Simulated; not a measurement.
# ThCuSi (BaPtSb-type structure)

Computed with an electronic-structure code (plane waves, PAW, 420 eV cutoff): LDA, scalar-relativistic, no spin polarisation, 10×10×8 k-mesh, Gaussian smearing of 0.05 eV; PAW files: the program's generated set soft_2.

```yaml
crystal:
  lattice:
    - [4.03617, 0.00000, 0.00000]
    - [-2.01808, 3.49543, 0.00000]
    - [0.00000, 0.00000, 4.07523]
  atoms:
    - { symbol: Th, position: [0.00000, 0.00000, 0.00000] }
    - { symbol: Cu, position: [0.66667, 0.33333, 0.50000] }
    - { symbol: Si, position: [0.33333, 0.66667, 0.50000] }
```

This is a trial structure made by placing the elements on a prototype's sites, so it needn't be the stable form.

The cell is relaxed to zero pressure at this level.

The cell has space group P-6m2 (read at 0.01 Å). In it the stress is -0.05, -0.05, -0.19, 0.00, 0.00, 0.00 GPa, so the shape isn't fully relaxed, and the largest force component 0.000 eV/Å. Each change below starts from this cell, without further relaxation. Stress is in GPa, positive in compression, in the order xx, yy, zz, yz, xz, xy; energies are counted from the cell above and are free energies with the smearing's entropy, which match forces and stress in a metal.

Task: One atom was moved along a Cartesian axis, and these forces appeared. Which atom, and about how far?
```tsv
atom	Fx (eV/Å)	Fy	Fz
Th1	0.000	0.000	-0.789
Cu2	0.000	0.000	0.261
Si3	0.000	0.000	0.528
```

Result: Atom 1 (Th) is moved by 0.12 Å along z; the energy changes by 46.7 meV per cell.

Task: What stress follows from an engineering strain of 3 % in yy, atoms carried along?

Result: -2.12, -6.35, -2.58, 0.00, 0.00, 0.00 GPa; the energy changes by 36.1 meV per cell.
| atom | Fx (eV/Å) | Fy | Fz |
| --- | --- | --- | --- |
| Th1 | 0.000 | 0.067 | 0.000 |
| Cu2 | 0.000 | -0.083 | 0.000 |
| Si3 | 0.000 | 0.016 | 0.000 |
The change of the stress over the strain gives a clamped-atom stiffness of about 210 GPa for this component, a secant value that lies under the elastic constant in tension and over it in compression, by several per cent for each per cent of strain.
In a harmonic crystal the energy would rise by V(½Cε² − σ₀ε), with σ₀ the stress of the unstrained cell, = 34.5 meV, close to the run's value; the rest has the sign of the anharmonic part, which a secant stiffness overstates.

Spin–orbit coupling, which matters for such heavy elements, is left out. The cell is a metal with an odd number of electrons, and spin polarisation wasn't tried.

Run times: 3 timed runs behind this (LDA single point; inputs of 3 atoms) took 6.2 to 16 s of wall time each, on 4 threads (processor not recorded). The program was a development build.
